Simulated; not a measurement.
A trial form of Zn2Sn5N

Computed with DFT PBE, scalar-relativistic, plane waves, PAW. Cutoff 420 eV, Gaussian smearing, Γ-centred meshes. Cell and atoms relax first on a coarse mesh, the cell is then made exact in the group found at 0.06 to 0.08 Å, and last on a converged mesh; the steps can't lower the symmetry of their start. No spin polarisation.

This trial cell of Zn2Sn5N was written down by chemical analogy (P4/mmm, No. 123). Its size is a guess.

```yaml
crystal:
  lattice:
    - [4.00000, 0.00000, 0.00000]
    - [0.00000, 4.00000, 0.00000]
    - [0.00000, 0.00000, 10.70000]
  atoms:
    - { symbol: Zn, position: [0.00000, 0.50000, 0.00000] }
    - { symbol: Zn, position: [0.50000, 0.00000, 0.00000] }
    - { symbol: Sn, position: [0.00000, 0.00000, 0.20700] }
    - { symbol: Sn, position: [0.00000, 0.00000, 0.79300] }
    - { symbol: Sn, position: [0.50000, 0.50000, 0.77500] }
    - { symbol: Sn, position: [0.50000, 0.50000, 0.22500] }
    - { symbol: Sn, position: [0.50000, 0.50000, 0.50000] }
    - { symbol: N, position: [0.00000, 0.00000, 0.00000] }
```

The zero of energy is the elements' standard structures at the same level (N₂ as a molecule); no fitted shifts are applied. The references include grey tin.

**Question.** Where does the relaxation end?

**Answer.** The symmetry stays P4/mmm (No. 123). The volume per atom grows by 9.5 %, from 21.4 to 23.4 Å³. The shortest distance goes from 2.00 Å (Zn–N) to 1.94 Å (Zn–N). The ratio c/a of the conventional cell changes by a factor of 1.20. The end is written in a standard setting, so origin, axes and order of atoms can differ from the start's. Conventional cell: a = 3.881 Å, c = 12.449 Å. Zn has 2 N at 1.94 Å, 4 Zn at 2.74 Å and 4 Sn at 3.34 Å; Sn on a site of symmetry 4mm has 8 Sn at 3.19–3.33 Å; Sn on a second site of symmetry 4mm is surrounded by 4 Sn at 3.19 Å, 4 Zn at 3.34 Å and 1 Sn at 3.51 Å; Sn on a site of symmetry 4/mmm is surrounded by 10 Sn at 3.33–3.51 Å and 4 Sn at 3.88 Å; N has 4 Zn at 1.94 Å.

```cif
data_structure
_symmetry_space_group_name_H-M 'P4/mmm'
_symmetry_Int_Tables_number 123
_cell_length_a 3.8805
_cell_length_b 3.8805
_cell_length_c 12.4492
_cell_angle_alpha 90.000
_cell_angle_beta 90.000
_cell_angle_gamma 90.000
_cell_volume 187.46
loop_
_atom_site_label
_atom_site_type_symbol
_atom_site_symmetry_multiplicity
_atom_site_Wyckoff_symbol
_atom_site_fract_x
_atom_site_fract_y
_atom_site_fract_z
_atom_site_occupancy
Zn1 Zn 2 f 0.00000 0.50000 0.00000 1
Sn1 Sn 2 g 0.00000 0.00000 0.34868 1
Sn2 Sn 2 h 0.50000 0.50000 0.78185 1
Sn3 Sn 1 d 0.50000 0.50000 0.50000 1
N1 N 1 a 0.00000 0.00000 0.00000 1
```

**Question.** Give its energy and gap.

**Answer.**

| Quantity | Value |
| --- | --- |
| Energy over the elements | +0.25 eV/atom |
| Gap on the 8×8×4 mesh of the 8-atom cell | 0 eV (a metal) |

A positive value: parting into the elements would lower its energy.

The last run used Gaussian smearing of 0.10 eV. A later test with randomly moved atoms led to a structure 118 meV/atom lower, so this end is a saddle point or a shallow minimum. Another cell of the same search, in Pm, lies 126 meV/atom lower, so this cell isn't the stable form at this level.

Cost: 3 of the runs behind this (PBE cell relaxation; inputs of 8 atoms) took 28 s to 9.7 min of wall time each, on one thread of Intel Xeon 6975P-C (Granite Rapids). Launch command: `dft run input.yaml --threads 1 --pin off --max-ram 2560MiB --backend cpu --events-out ev --progress --plain --runs-dir out`. The hosts were shared, so the times are rough. The program was a development build.
